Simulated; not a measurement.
Theory: DFT PBE, scalar-relativistic, plane waves, PAW. All cells share a 420 eV cutoff and Γ-centred k meshes spaced at most about 0.3 Å⁻¹ (about 0.25 or finer for metals, 2π included). No spin polarisation.

These are static total energies at zero pressure.

Question: Which of these relaxed structures of CsGa is the lowest in energy?
A.

```cif
data_structure
_symmetry_space_group_name_H-M 'P4/nmm:1'
_symmetry_Int_Tables_number 129
_cell_length_a 3.9255
_cell_length_b 3.9255
_cell_length_c 11.5308
_cell_angle_alpha 90.000
_cell_angle_beta 90.000
_cell_angle_gamma 90.000
_cell_volume 177.69
loop_
_atom_site_label
_atom_site_type_symbol
_atom_site_symmetry_multiplicity
_atom_site_Wyckoff_symbol
_atom_site_fract_x
_atom_site_fract_y
_atom_site_fract_z
_atom_site_occupancy
Cs1 Cs 2 c 0.00000 0.50000 0.22117 1
Ga1 Ga 2 c 0.00000 0.50000 0.54227 1
```

B.

```cif
data_structure
_symmetry_space_group_name_H-M 'Pm-3m'
_symmetry_Int_Tables_number 221
_cell_length_a 4.4365
_cell_length_b 4.4365
_cell_length_c 4.4365
_cell_angle_alpha 90.000
_cell_angle_beta 90.000
_cell_angle_gamma 90.000
_cell_volume 87.32
loop_
_atom_site_label
_atom_site_type_symbol
_atom_site_symmetry_multiplicity
_atom_site_Wyckoff_symbol
_atom_site_fract_x
_atom_site_fract_y
_atom_site_fract_z
_atom_site_occupancy
Cs1 Cs 1 a 0.00000 0.00000 0.00000 1
Ga1 Ga 1 b 0.50000 0.50000 0.50000 1
```

C.

```cif
data_structure
_symmetry_space_group_name_H-M 'Fd-3m:1'
_symmetry_Int_Tables_number 227
_cell_length_a 8.4021
_cell_length_b 8.4021
_cell_length_c 8.4021
_cell_angle_alpha 90.000
_cell_angle_beta 90.000
_cell_angle_gamma 90.000
_cell_volume 593.14
loop_
_atom_site_label
_atom_site_type_symbol
_atom_site_symmetry_multiplicity
_atom_site_Wyckoff_symbol
_atom_site_fract_x
_atom_site_fract_y
_atom_site_fract_z
_atom_site_occupancy
Cs1 Cs 8 b 0.00000 0.00000 0.50000 1
Ga1 Ga 8 a 0.50000 0.00000 0.50000 1
```

Answer: A. The next of these, C, lies 91 meV/atom higher. Forms: A P4/nmm; C NaTl (B32) type, Fd-3m; B caesium chloride type, Pm-3m. Counting all near atoms (those within 1.25 times the shortest distance at each site; a plus sign parts nearer from farther groups): A has Cs 9, Ga 4; C has Cs 8+6, Ga 8+6; B has Cs 8+6, Ga 8+6. All come from invented guesses. Even the lowest of the cells shown lies +0.13 eV/atom against the elements.

Cells relaxed within their symmetry can be saddle points. Some candidate types were left out of the draw beforehand, so a known form may be missing.
